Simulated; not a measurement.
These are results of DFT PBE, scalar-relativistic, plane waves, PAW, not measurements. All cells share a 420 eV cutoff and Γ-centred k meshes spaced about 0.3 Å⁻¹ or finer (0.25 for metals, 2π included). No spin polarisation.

Temperature and zero-point effects are left out.

Two relaxed structures of SiB5C:

1.

```cif
data_structure
_symmetry_space_group_name_H-M 'C2/m'
_symmetry_Int_Tables_number 12
_cell_length_a 8.6566
_cell_length_b 6.1987
_cell_length_c 5.0059
_cell_angle_alpha 90.000
_cell_angle_beta 112.614
_cell_angle_gamma 90.000
_cell_volume 247.97
loop_
_atom_site_label
_atom_site_type_symbol
_atom_site_symmetry_multiplicity
_atom_site_Wyckoff_symbol
_atom_site_fract_x
_atom_site_fract_y
_atom_site_fract_z
_atom_site_occupancy
Si1 Si 4 i 0.40355 0.00000 0.60326 1
B1 B 8 j 0.17063 0.15374 0.98594 1
B2 B 4 i 0.18082 0.00000 0.28862 1
B3 B 8 j 0.45326 0.27599 0.81133 1
C1 C 4 i 0.00835 0.00000 0.66748 1
```

2.

```cif
data_structure
_symmetry_space_group_name_H-M 'C2/m'
_symmetry_Int_Tables_number 12
_cell_length_a 8.5543
_cell_length_b 6.1098
_cell_length_c 5.2710
_cell_angle_alpha 90.000
_cell_angle_beta 115.832
_cell_angle_gamma 90.000
_cell_volume 247.96
loop_
_atom_site_label
_atom_site_type_symbol
_atom_site_symmetry_multiplicity
_atom_site_Wyckoff_symbol
_atom_site_fract_x
_atom_site_fract_y
_atom_site_fract_z
_atom_site_occupancy
Si1 Si 4 i 0.89713 0.50000 0.58856 1
B1 B 8 j 0.66875 0.65433 0.98413 1
B2 B 4 i 0.51353 0.50000 0.67542 1
B3 B 8 j 0.94535 0.77157 0.81430 1
C1 C 4 i 0.67762 0.50000 0.26750 1
```

Question: Which placement of the atoms is lower in energy, and by how much?

Answer: Cell 2 is lower, by 151 meV/atom. The two share one framework of sites and differ in which element sits where. Cell 1 has space group C2/m (No. 12), 8.9 Å³/atom and a gap of 1.44 eV on its mesh; cell 2 has space group C2/m (No. 12), 8.9 Å³/atom and a gap of 2.47 eV. Counting B or Si atoms around C (for each partner element, those within 1.25 times its shortest distance or 1.15 times the sum of covalent radii, where it is the nearest in units of that sum or under 1.3), cell 1 has C 5 and cell 2 has C 6. Cell 1 holds Si–Si pairs (shortest 2.28 Å), B–B nets (shortest 1.75 Å) and C–C pairs (shortest 1.63 Å); cell 2 holds Si–Si pairs (shortest 2.32 Å) and B–B bonds in all directions (shortest 1.76 Å). Both come from invented guesses.

Kohn–Sham gaps at this level usually fall short of measured ones.

Run times: 4 of the runs behind this (PBE cell relaxation; inputs of 14 atoms) needed 1.8 to 5 min of wall time each, on one thread of Intel Xeon at 2.5 GHz (Skylake/Cascade Lake). Launch command: `dft run input.yaml --threads 1 --pin off --max-ram 2560MiB --backend cpu --events-out ev --progress --plain --runs-dir out`. The hosts were shared, and the program was a development build.
